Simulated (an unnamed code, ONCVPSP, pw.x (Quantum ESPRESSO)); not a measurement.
**H (Z = 1): does the ONCV potential hold in the solid?**

ONCVPSP 4.0.1.1 (patched build) input, shortened (lines: element, Z, core and valence counts, functional; n l f; lmax; l rc ep ncon nbas qcut; lloc lpopt rc5 dvloc0; l nproj debl; icmod fcfact rcfact), PBE, scalar-relativistic:

```
  H 1.00    0    1        4      upf
    1    0    1.00
    1
    0    1.35    0.00    4    7    5.10
    1    1.40    0.05    3    6    4.90
    4    5    1.05   -1.00
    0    2    3.10
    1    2    1.90
    0    0.00    0.00
```

Crystal test: fcc H in pw.x 7.5, no spin, 18³ k-points, Fermi–Dirac smearing 0.01 Ry, cutoffs 90/360 Ry. The reference is all-electron LAPW (unnamed code) with the same functional, mesh and smearing; V0 and B0 come from Birch–Murnaghan fits to the pressures at five volumes. Errors are pseudo minus all-electron; Δ is the rms difference of the E(V) curves that follow from these fits, minima aligned, over ±6 % about the mean V0. Mesh and smearing are coarse, so the numbers serve the comparison and aren't converged zero-temperature values; the lattice is a test structure that the element need not adopt.

```tsv
V (Å³/atom)	P all-electron (GPa)	P pseudo (GPa)
2.826	5.78	4.66
2.901	2.63	1.61
2.975	-0.20	-1.14
3.049	-2.74	-3.60
3.124	-5.03	-5.81
```

All-electron: a0 = 2.282 Å (V0 = 2.97 Å³/atom), B0 = 107.9 GPa.

Pseudopotential: mean pressure error (GPa): -0.94; a0 (Å): 2.275; a0 error (%): -0.30; B0 error (%): -0.3; Δ (meV/atom): 0.6.

**Question.** At the middle volume, how do free energy and pressure move when the wave cutoff is lowered (ecutrho kept at four times it)?

**Answer.**

| cutoff (Ry) | shift of F (meV/atom) | shift of P (GPa) |
| --- | --- | --- |
| 40 | +4.5 | +0.29 |
| 54 | +1.7 | -0.05 |
| 72 | +0.5 | +0.24 |

Input at the middle volume:

```
&control
  calculation='scf', prefix='x', pseudo_dir='./', outdir='./tmp', tstress=.true., disk_io='none'
/
&system
  ibrav=0, nat=1, ntyp=1, ecutwfc=90, ecutrho=360, nbnd=7,
  occupations='smearing', smearing='fd', degauss=0.01
/
&electrons
  conv_thr=1e-09, mixing_beta=0.4, electron_maxstep=70
/
ATOMIC_SPECIES
H 1.0 H.UPF
CELL_PARAMETERS angstrom
  0.00000000 1.14152561 1.14152561
  1.14152561 0.00000000 1.14152561
  1.14152561 1.14152561 0.00000000
ATOMIC_POSITIONS crystal
H 0.0000 0.0000 0.0000
K_POINTS automatic
18 18 18 0 0 0
```

```bash
pw.x < H.scf.in > H.scf.out
```

Lines of the output:

```
Message from routine setup:
     using ibrav=0 with symmetry is DISCOURAGED, use correct ibrav instead
     lattice parameter (alat)  =       3.0507  a.u.
     unit-cell volume          =      20.0763 (a.u.)^3
     number of electrons       =         1.00
     number of Kohn-Sham states=            7
     kinetic-energy cutoff     =      90.0000  Ry
     charge density cutoff     =     360.0000  Ry
     scf convergence threshold =      1.0E-09
     Exchange-correlation= PBE
     number of k points=   195  Fermi-Dirac smearing, width (Ry)=  0.0100
     iteration #  1     ecut=    90.00 Ry     beta= 0.40
     total energy              =      -1.07393920 Ry
     estimated scf accuracy    <       0.00000495 Ry
     iteration #  2     ecut=    90.00 Ry     beta= 0.40
     total energy              =      -1.07394403 Ry
     estimated scf accuracy    <       0.00000190 Ry
     iteration #  3     ecut=    90.00 Ry     beta= 0.40
     the Fermi energy is     3.7946 ev
!    total energy              =      -1.07394422 Ry
     estimated scf accuracy    <          1.2E-10 Ry
     smearing contrib. (-TS)   =      -0.00045504 Ry
     The total energy is F=E-TS. E is the sum of the following terms:
     one-electron contribution =       0.63615525 Ry
     hartree contribution      =       0.01668514 Ry
     xc contribution           =      -0.66362695 Ry
     ewald contribution        =      -1.06270263 Ry
     convergence has been achieved in   3 iterations
          total   stress  (Ry/bohr**3)                   (kbar)     P=      -11.36
     Message from routine punch:
     Nothing written, as per user request (disk_io='none')
```

The run at the middle volume (195 k-points, 3 iterations) took about 3.4 s on one core of a shared host (Intel(R) Xeon(R) Platinum 8259CL CPU @ 2.50GHz, 96 threads, 755 GiB, load 52).
